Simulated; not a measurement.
# ThNCl (PbFCl-type structure)

The computed numbers are results of PBE, scalar-relativistic (no spin polarisation) in a plane-wave PAW code at 420 eV, 6×6×4 k-mesh, Gaussian smearing of 0.05 eV. The datasets are the program's generated set soft_2.

```
CELL_PARAMETERS angstrom
4.09455 0.00000 0.00000
0.00000 4.09455 0.00000
0.00000 0.00000 7.04941
ATOMIC_POSITIONS crystal
Th 0.50000 0.00000 0.16378
Th 0.00000 0.50000 0.83622
N 0.00000 0.00000 0.00000
N 0.50000 0.50000 0.00000
Cl 0.50000 0.00000 0.62302
Cl 0.00000 0.50000 0.37698
```

The structure was built from a prototype; whether the compound forms in it isn't claimed.

The geometry was relaxed with PBE to a residual pressure of -0.1 GPa and stays fixed; the gap of the first row includes a band path, the others are on their meshes. A negative pressure means that the level wants a smaller cell.

```json
{"level": "PBE", "k-mesh": "6×6×4", "gap (eV)": "2.51", "P (GPa)": "-0.1", "f electrons (Löwdin)": "0.72", "rough cost (core-min)": "–"}
{"level": "PBEsol", "k-mesh": "6×6×4", "gap (eV)": "2.43", "P (GPa)": "-4.3", "f electrons (Löwdin)": "0.73", "rough cost (core-min)": "0.15"}
{"level": "PBE with spin–orbit coupling", "k-mesh": "6×6×4", "gap (eV)": "2.51", "P (GPa)": "-0.3", "f electrons (Löwdin)": "0.71", "rough cost (core-min)": "1.1"}
{"level": "r²SCAN", "k-mesh": "6×6×4, 500 eV", "gap (eV)": "2.86", "P (GPa)": "-0.7", "f electrons (Löwdin)": "0.69", "rough cost (core-min)": "0.29"}
```

(1) What do the gap and the pressure become under HSE06 (4×4×4)?

(2) Give the gap and the pressure for LDA (6×6×4).

Answers:

(1) Gap 3.70 eV, pressure -2.1 GPa; cost about 2.7 core-minutes.

(2) Gap 2.39 eV, pressure -6.7 GPa; cost roughly 9 core-seconds.

**Reading the ladder.**

The pressures rise from LDA over PBEsol to PBE. The gradient terms favour an uneven density and so weaken the binding; PBEsol's are smaller than PBE's, and LDA has none.

Spin–orbit coupling leaves the gap on the mesh nearly as it is, so the states at the edges carry little orbital momentum on heavy atoms, or both edges shift alike.

HSE06 widens the gap from 2.52 to 3.70 eV (meshes differ): its quarter of short-range exact exchange removes part of the self-interaction that holds occupied states too high in PBE.

Semilocal functionals underestimate band gaps, commonly by a third or more.

The hybrid's mesh is coarser. The hybrid's pressure is less tightly converged. Pressures are a third of the stress tensor's trace; costs are rough, on shared cores.
